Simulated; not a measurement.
## CsCl-type EuCd

Method: PBE+U (U_eff = 6 eV on Eu 4f), scalar-relativistic; collinear spin; PAW, 420 eV, 8×8×4 k-mesh, Gaussian smearing of 0.05 eV; PAW files: the program's generated set soft_2.

```
CELL_PARAMETERS angstrom
3.98595 0.00000 0.00000
0.00000 3.98595 3.98595
0.00000 0.00000 7.97189
ATOMIC_POSITIONS crystal
Eu 0.00000 0.00000 0.00000
Cd 0.50000 0.50000 0.00000
Eu 0.00000 0.00000 0.50000
Cd 0.50000 0.50000 0.50000
```

The cell came from substitution into a structure type; whether the compound takes it is for experiment to say.

Magnetic state: antiferromagnetic, site spin moments Eu 7.03, -7.03 μB.

Path: Γ–X–M–Γ–R–X | R–M, with Γ = (0.000, 0.000, 0.000), X = (0.000, 0.500, 0.000), M = (0.500, 0.500, 0.000), R = (0.500, 1.000, 1.000) in reciprocal vectors of the calculation's cell.

The run's cell is 2 times the crystal's primitive cell, to hold the magnetic order, so the bands are folded.

Task: Is it a metal or an insulator, and if it has a gap, where are the band edges on this path?

Result: A metal: bands cross the Fermi level.

Bands as a text map, energy in eV from the Fermi level (dashes), each leg drawn with the same width, + spin up, o spin down, # both:
```
  5.57 | ##   #    ########## # # #### ## # #########
  5.14 |#########       #### ###    ###########      
  4.71 |#    #   #       #####   # # ### ##  #### #  
  4.29 |## ##     #   #    ###    ## ## ##     ######
  3.86 | ###       ### #### # ##       #      # ###  
  3.43 |###         #####  ##### ##   # #        ####
  3.00 |  ##      ## #######  # ##     ##      # # ##
  2.57 |   ###  ## ##    ###   ###    #####    ##    
  2.14 |     ###  ##    ####   #  ############# #    
  1.71 | ######### ##   #   # ######  #  ###  ####   
  1.29 |#   ####### ## #     #  #######  ######## #  
  0.86 |####       #  #   ######## #   ##        # ##
  0.43 |####        ##########  #    #  #     #   ###
  0.00 |-#-----------###----#-####-----#---------####
 -0.43 |    #       ## ###    ##  # # ###   ##  ###  
 -0.86 |  #         #   ####      ######    #### #   
 -1.29 |   # #     #                  # ##   #       
 -1.71 |    #     ##               # #    #   # #    
 -2.14 |     ######               ## ### # #  ###    
 -2.57 |#############################################
 -3.00 |              #######     #    #        #####
 -3.43 |############## ##    ### #  #   ############ 
 -3.86 |      #                 #  # #    #          
 -4.29 |     #           #      ###   ####           
 -4.71 |    #             #                          
 -5.14 |   #                   #                     
 -5.57 |  #                ## #                      
 -6.00 |##                   #                       
        Γ      X      M      Γ      R      XR       M
```

No spin–orbit coupling, a notable omission for heavy elements. The run wasn't fully tested for a lower electronic state. Site moments are of spin, integrated over atomic spheres.

Cost: the run behind this (4 atoms in its input, 2 SCF iterations) took 1.7 min of wall time on 2 threads of Arm Neoverse V2, with a peak memory of 1.6 GiB. Command: `dft run input.yaml --threads 2 --pin off --max-ram 2662MiB --backend cpu --events-out ev --progress --plain --runs-dir out`. The host was shared, so the time is rough. The program was a development build.
